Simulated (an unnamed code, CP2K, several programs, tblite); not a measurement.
Energy against volume for CuCl in the wurtzite structure, at fixed shape and fractional coordinates, computed by several methods (PBE and r2SCAN, where shown, with plane waves in the unnamed code); the cell shown is that of r2SCAN. With free coordinates or axes held, a curve is too stiff, and on another method's shape its minimum isn't the method's own volume. The symmetry is P6_3mc (No. 186, hexagonal); conventional cell a = 3.763 Å, c = 6.269 Å, 19.22 Å³ an atom. Around Cu lie 4 Cl at 2.30–2.33 Å; around Cl lie 4 Cu at 2.30–2.33 Å. These are computed values for a spin-unpolarised cell that may be hypothetical; none is a measurement. Energies count from each curve's lowest point; fits are third-order Birch-Murnaghan.

```
CELL_PARAMETERS angstrom
3.76305 0.00000 0.00000
-1.88152 3.25890 0.00000
0.00000 0.00000 6.26916
ATOMIC_POSITIONS crystal
Cu 0.33333 0.66667 0.00412
Cu 0.66667 0.33333 0.50412
Cl 0.33333 0.66667 0.37088
Cl 0.66667 0.33333 0.87088
```

light PBE (260 eV, its own mesh), on the shape of the cell shown:
```tsv
V (Å³/atom)	E (meV/atom)
17.683	81.56
18.451	23.46
19.220	6.77
19.989	1.98
20.758	0.00
21.527	9.38
```
The points scatter about a smooth fit, as a low cutoff and a light mesh can make them, so no fit is quoted.

PBE/SZV (CP2K), on the shape of the cell shown:
```csv
V (Å³/atom),E (meV/atom)
16.914,427.87
18.067,250.80
19.220,129.41
20.373,49.30
21.527,0.00
```
This method gives a far smaller gap than DFT in a full basis, or none.
The lowest point is an end point, so the minimum isn't bracketed.

r2SCAN, on the shape of its own relaxed cell:
```csv
V (Å³/atom),E (meV/atom)
18.067,13.75
18.644,3.21
19.220,0.00
19.797,2.92
20.373,10.95
```
V₀ = 19.22 Å³ an atom and B₀ = 57 GPa.

GFN2-xTB (tblite), on the shape of the cell shown, as a cluster of 72 atoms at the zone centre:
```tsv
V (Å³/atom)	E (meV/atom)
16.914	30.71
18.067	0.00
19.220	0.39
20.373	23.21
21.527	62.32
```
V₀ = 18.61 Å³ an atom and B₀ = 59 GPa.

PBE/DZVP (CP2K), on the shape of the cell shown:
```csv
V (Å³/atom),E (meV/atom)
16.914,120.05
18.067,46.67
19.220,10.29
20.373,0.00
21.527,8.33
```
V₀ = 20.37 Å³ an atom and B₀ = 45 GPa.

Wall time of the runs, where recorded: PBE single point in the unnamed code (6 runs, 4 atoms), 1.1 to 1.5 s each on 2 threads; r2SCAN single point in the unnamed code (5 runs, 4 atoms), 5.9 to 7.2 s each on 2 threads. They ran on Arm Neoverse V1. Each time covers all that its run computed. The hosts were shared, so the times are rough. The unnamed code was a development build.
